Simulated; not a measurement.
Is this Mg3Zn2O5 stable against decomposition?

Computed with DFT PBE, scalar-relativistic, plane waves, PAW. Settings: cutoff 420 eV, Γ-centred meshes spaced at most about 0.3 Å⁻¹ (2π included), Gaussian smearing. No spin polarisation.

Energies over the elements count from the elements' standard structures at the same level (O₂ as a molecule), with no fitted energy shifts.

These are static total energies at zero pressure.

The competitors are the elements and 18 reference phases of this chemical system (from databases or known types, among them Mg15Zn, Mg2Zn, Mg2Zn11, Mg2ZnO3, Mg3Zn, Mg3ZnO4, Mg5Zn, MgO), relaxed at the same level; some compounds that the Crystallography Open Database lists (Mg21Zn25, Mg4Zn7) aren't among them, so the margin is a lower bound.

The candidate was reached from: Mg and Zn ordered on rock salt sites.

```cif
data_structure
_symmetry_space_group_name_H-M 'I4/mmm'
_symmetry_Int_Tables_number 139
_cell_length_a 3.0307
_cell_length_b 3.0307
_cell_length_c 21.4412
_cell_angle_alpha 90.000
_cell_angle_beta 90.000
_cell_angle_gamma 90.000
_cell_volume 196.94
loop_
_atom_site_label
_atom_site_type_symbol
_atom_site_symmetry_multiplicity
_atom_site_Wyckoff_symbol
_atom_site_fract_x
_atom_site_fract_y
_atom_site_fract_z
_atom_site_occupancy
Mg1 Mg 4 e 0.50000 0.50000 0.40044 1
Mg2 Mg 2 b 0.50000 0.50000 0.00000 1
Zn1 Zn 4 e 0.50000 0.50000 0.19969 1
O1 O 4 e 0.50000 0.50000 0.30115 1
O2 O 4 e 0.00000 0.00000 0.40157 1
O3 O 2 a 0.00000 0.00000 0.00000 1
```

Question: Where does it stand against these competitors?

Answer: Not stable. Its formation energy is -2.120 eV/atom. The lowest competing mixture at this composition is this:

```json
{"phase": "MgO", "space group": "Fm-3m (No. 225)", "source": "Materials Project", "share of atoms": "0.6000", "ΔE_f (eV/atom)": "-2.685"}
{"phase": "ZnO", "space group": "P6_3mc (No. 186)", "source": "COD", "share of atoms": "0.4000", "ΔE_f (eV/atom)": "-1.424"}
```

The mixture lies at -2.181 eV/atom, and the candidate lies at least 61 meV/atom above it (60 meV/atom from unrounded values). The candidate matches no cell in the subsets of the Crystallography Open Database and the Materials Project at hand. Whether it is a true minimum wasn't tested by phonons.
